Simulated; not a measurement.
**CdSb₂O₄: a bulk modulus from differences**

The structure comes from a proposed guess, relaxed at this level; another structure or a mixture of phases may lie lower.

The calculation used an electronic-structure code, DFT PBE, scalar-relativistic, plane waves, PAW. Cutoff 420 eV, Γ-centred 4×4×8 mesh (14-atom cell), Gaussian smearing of 0.02 eV, no spin polarisation.

Space group Pbam (No. 55). a = 7.165 Å, b = 10.050 Å, c = 3.394 Å, α = 90.00°, β = 90.00°, γ = 90.00°
```csv
atom,site,symmetry,x,y,z
Cd,2a,..2/m,0.5000,0.5000,0.0000
Sb,4h,..m,0.1127,0.7060,0.5000
O,4g,..m,0.6960,0.6901,0.0000
O,4h,..m,0.6013,0.3609,0.5000
```

The cell was set to several volumes, with shape and atoms relaxed at each where symmetry leaves them free. Pressure is positive in compression, and energies count from the lowest row.

```
row  V (Å³/atom)  P (GPa)  ΔE (meV/atom)  gap on mesh (eV)
  1       15.365     6.18           37.7              1.82
  2       15.888     4.39           20.6              2.00
  3       16.412        ?              ?                 ?
  4       16.936     1.41            2.2              2.28
  5       17.460    -0.01            0.0              2.33
  6       17.983    -1.32            2.1              2.34
  7       18.507    -2.40            8.0              2.33
```

Task: Find B = −V·ΔP/ΔV from rows 4 and 6 and from rows 1 and 2, and from the two its slope B′ and its value B0 at zero pressure.

Result: Rows 4 and 6 give −(16.936 + 17.983)/2 × (-1.32 − (1.41))/(17.983 − 16.936) = 45.5 GPa at a mean pressure of 0.04 GPa. Rows 1 and 2 give −(15.365 + 15.888)/2 × (4.39 − (6.18))/(15.888 − 15.365) = 53.5 GPa at a mean pressure of 5.29 GPa. So B′ = (53.5 − 45.5)/(5.29 − (0.04)) = 1.52 and B0 = 45.5 − 1.52 × (0.04) = 45.4 GPa. A third-order Birch–Murnaghan fit to all the energies gives B0 = 43.0 GPa and B′ = 1.7.

Task: Estimate the pressure and energy of row 3.

Result: From row 5, V0 = 17.460 × (1 + (-0.01)/45.4) = 17.456 Å³/atom. Murnaghan's form P = (B0/B′)·[(V0/V)^B′ − 1] gives (45.4/1.52) × [(17.456/16.412)^1.52 − 1] = 2.94 GPa; the computed pressure is 2.88 GPa, so the estimate is off by +0.06 GPa. The work of compression from row 4, with the mean of the two pressures, gives ΔE = 2.2 + (2.94 + 1.41)/2 × (16.936 − 16.412)/160.2 × 1000 = 9.3 meV/atom (1 eV/Å³ = 160.2 GPa); the computed value is 9.0 meV/atom.

Task: Fit the gap against pressure through the other rows and estimate it at the computed pressure of row 3.

Result: Over the 6 rows the mean pressure is 1.3750 GPa and the mean gap is 2.183 eV. The sums of products of deviations are S_xx = 55.61 and S_xy = -3.474, so the slope is -3.474/55.61 = -0.06247 (r = -0.95, rms misfit 0.07 eV). At 2.88 GPa the line gives 2.183 + (-0.06247) × (2.88 − 1.3750) = 2.09 eV. The computed value is 2.16 eV, so the line is off by -0.07 eV, no more than the largest miss among the fitted rows (0.10 eV). The rows follow a line poorly: the gap bends, or the lowest transition changes along the series.

Spin–orbit coupling, which can matter for Sb, is left out. Kohn–Sham gaps at this level usually fall short of measured ones. The missing spin–orbit coupling can work the other way here. All volumes keep the k mesh of the relaxed cell. A later test with randomly moved atoms came back to the same energy, though modes that don't fit the test's cell weren't probed.

Run times: 8 of the runs behind this (inputs of 14 atoms; 1 unconverged or failed) lasted 2 to 5.5 min of wall time each (median 4.5 min), on one thread of Intel Xeon 6975P-C (Granite Rapids). Among them: PBE cell relaxation, 4.2 min; PBE fixed-volume relaxation (6 runs), 4.2 to 5.5 min each. Launch command: `dft run input.yaml --threads 1 --pin off --max-ram 2560MiB --backend cpu --events-out ev --progress --plain --runs-dir out`. Each time covers all that its run computed. The hosts were shared with other jobs. The program was a development build.
